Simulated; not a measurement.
The elements of this relaxed trial crystal are hidden behind letters.

```
lattice vectors (Å)
   2.9803    0.0000    0.0000
  -1.4902    2.5811    0.0000
   0.0000    0.0000   14.6936
fractional positions
X 0.0000 0.0000 0.0000
X 0.6667 0.3333 0.1688
X 0.3333 0.6667 0.3322
X 0.6667 0.3333 0.6678
X 0.3333 0.6667 0.8312
Z 0.0000 0.0000 0.5000
Q 0.3333 0.6667 0.0837
Q 0.0000 0.0000 0.2519
Q 0.6667 0.3333 0.4227
Q 0.3333 0.6667 0.5773
Q 0.0000 0.0000 0.7481
Q 0.6667 0.3333 0.9163
```

All numbers below come from DFT PBE, scalar-relativistic, plane waves, PAW. The final run on the 12-atom cell used 420 eV, a Γ-centred 12×12×4 mesh, 0.10 eV smearing and no spin polarisation.

- Space group: P-3m1 (No. 164)
- Conventional cell: a = 2.980 Å, c = 14.694 Å
- Volume per atom: 9.42 Å³
- Density: 5.15 g/cm³
- Formation energy: −1.60 eV/atom
- Gap on the 12×12×4 mesh of the 12-atom cell: 0 eV (a metal)

Energies are uncorrected and count from the elements' standard states at the same level.

Question: X is a d-block element of period 4, Z is a p-block element of period 3 and Q is a p-block element of period 2. Which elements are they?

Answer: X = Ti, Z = Al, Q = N, so the formula is Ti5AlN6. Density times volume gives a mean mass of 5.15 × 9.42/1.6605 = 29.2 u per atom, and this set has 29.2 u. Ti on a site of symmetry -3m is surrounded by 6 N at 2.11 Å; Al has 6 N at 2.06 Å, 6 Al at 2.98 Å and 6 Ti at 3.01 Å; N on its first site has 6 Ti at 2.11–2.13 Å; 4 more sites not described. Other sets within the hints have nearly the same mass, so mass alone doesn't settle it; this one was computed.

Symmetry constrained the relaxation, so the result can be a saddle point.

Wall-clock times with 12 atoms in the input, where recorded: PBE single point, 43 s; PBE cell relaxation (3 runs), 24 s to 4.8 min each. They ran on one thread of Intel Xeon at 2.5 GHz (Skylake/Cascade Lake). Launch command: `dft run input.yaml --threads 1 --pin off --max-ram 2560MiB --backend cpu --events-out ev --progress --plain --runs-dir out`. This isn't a like-for-like benchmark. The hosts were shared, and the program was a development build.
